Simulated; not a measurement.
KLiI₂, ordered on the rocksalt lattice (R-3m) with 4 atoms a cell, relaxed with r2SCAN. Space group R-3m (No. 166), trigonal; a = 4.572 Å, c = 23.418 Å in the conventional setting, 35.33 Å³ an atom. Li has 6 I at 3.11 Å; K has 6 I at 3.47 Å; I has 3 Li at 3.11 Å and 3 K at 3.47 Å.

```cif
data_structure
_symmetry_space_group_name_H-M 'R-3m:H'
_symmetry_Int_Tables_number 166
_cell_length_a 4.5725
_cell_length_b 4.5725
_cell_length_c 23.4177
_cell_angle_alpha 90.000
_cell_angle_beta 90.000
_cell_angle_gamma 120.000
_cell_volume 424.01
loop_
_atom_site_label
_atom_site_type_symbol
_atom_site_symmetry_multiplicity
_atom_site_Wyckoff_symbol
_atom_site_fract_x
_atom_site_fract_y
_atom_site_fract_z
_atom_site_occupancy
Li1 Li 3 a 0.00000 0.00000 0.00000 1
K1 K 3 b 0.66667 0.33333 0.83333 1
I1 I 6 c 0.33333 0.66667 0.92975 1
```

The questions ask for values computed with a plane-wave code on this geometry. No magnetic order and no zero-point or thermal motion; the cell was built from a prototype and may be hypothetical.

(1) Is there a gap with r2SCAN, and of what kind?

(2) How does the gap change from r2SCAN to PBE+SOC (6×6×6)?

(3) What does HSE06 give for the gap (4×4×4 mesh)?

(4) How does the gap change from r2SCAN to PBE0 (4×4×4)?

Results:

(1) With r2SCAN the gap is 4.56 eV and direct, at Γ.

(2) The PBE+SOC gap is direct at Γ: 3.53 eV. The gap differs by -1.03 eV from r2SCAN's.

(3) The HSE06 gap is indirect, 4.849 eV (k = (-0.062, -0.062, -0.021) to Γ), below the direct gap of 4.849 eV at Γ. Least and direct gap differ so little that the kind isn't settled. The gap differs by +0.29 eV from r2SCAN's.

(4) The PBE0 gap is indirect, 5.526 eV (k = (-0.062, -0.062, -0.021) to Γ), below the direct gap of 5.527 eV at Γ. Least and direct gap differ so little that the kind isn't settled. The gap differs by +0.97 eV from r2SCAN's.

Only the levels marked +SOC include spin-orbit coupling.

Where an edge lies off the special points, it is a point of the mesh or the k point where a search put PBE's edge or least direct gap, reused for the other functionals, whose own edges may lie a little apart.

Coordinates of k points refer to the reciprocal vectors of the primitive cell of the runs.

PBE's own run along the path (3.86 eV) came before the search for the edges and missed one, so it isn't listed.

Cost: 7 timed runs behind this (inputs of 4 atoms) took 20 s to 8.1 min of wall time each (median 82 s), on 2 threads (processor not recorded). For example: PBE band structure, 20 s; r2SCAN single point, 33 s; PBE relaxation, 66 s; r2SCAN relaxation, 1.8 min; PBE0 single point, 6.9 min; HSE06 single point, 8.1 min. Launch command: `dft run input.yaml --threads 2 --pin off --max-ram 2211MiB --backend cpu --events-out ev --progress --plain --runs-dir out`. This isn't a like-for-like benchmark. The program was a development build.
